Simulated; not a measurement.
SnGe3Te4: stable or not

The structure comes from a generated guess, relaxed at this level; another structure or a mixture of phases may lie lower.

The calculation used DFT PBE, scalar-relativistic, plane waves, PAW. Plane waves to 420 eV, a 6×6×6 mesh through Γ for the 8-atom cell and 0.01 eV Gaussian smearing; no spin polarisation.

```
Sn Ge Te
1.0
     4.30472    2.48533    3.73375
    -4.30472    2.48533    3.73375
     0.00000   -4.97067    3.73375
Sn Ge Te
1 3 4
Direct
  0.50867 0.50867 0.50867
  0.98927 0.49024 0.98927
  0.49024 0.98927 0.98927
  0.98927 0.98927 0.49024
  0.52933 0.02072 0.52933
  0.02072 0.52933 0.52933
  0.02719 0.02719 0.02719
  0.52933 0.52933 0.02072
```

Formation energies are uncorrected and refer to the elements' standard structures at the same level. The references include grey tin.

Task: These tests were run: energy against the elements; random kick, then relaxation without symmetry; phonons at Γ; elastic tensor. What do they show?

Result:

```tsv
test	result
energy against the elements	−0.124 eV/atom
random kick, then relaxation without symmetry	returns
phonons at Γ	lowest optical mode 41 cm⁻¹
elastic tensor	least eigenvalue 12 GPa
```

It fails none of these tests. Whether a mixture of other phases lies lower isn't tested here. Phonons away from Γ weren't computed.

These runs have no spin–orbit coupling, which can matter for Te. The reference form of Te is held partly by dispersion forces, which this level lacks. The kick test ran on a coarse mesh. The run for the phonons used a 6×6×6 k mesh. The run for the elastic tensor used a 6×6×6 k mesh.

Wall time of the runs, where recorded: PBE single point (8 atoms), 2.5 s; PBE cell relaxation (2 runs, 8 atoms), 30 s each; PBE phonon run, 11 min; PBE elastic-constant run (8 atoms), 15 min. They ran on 4 threads of Arm Neoverse V2. Launch command: `dft run input.yaml --threads 4 --pin off --max-ram 8192MiB --backend cpu --events-out ev --progress --plain --runs-dir out`. This isn't a like-for-like benchmark. The hosts were shared, so the times are rough. The program was a development build.
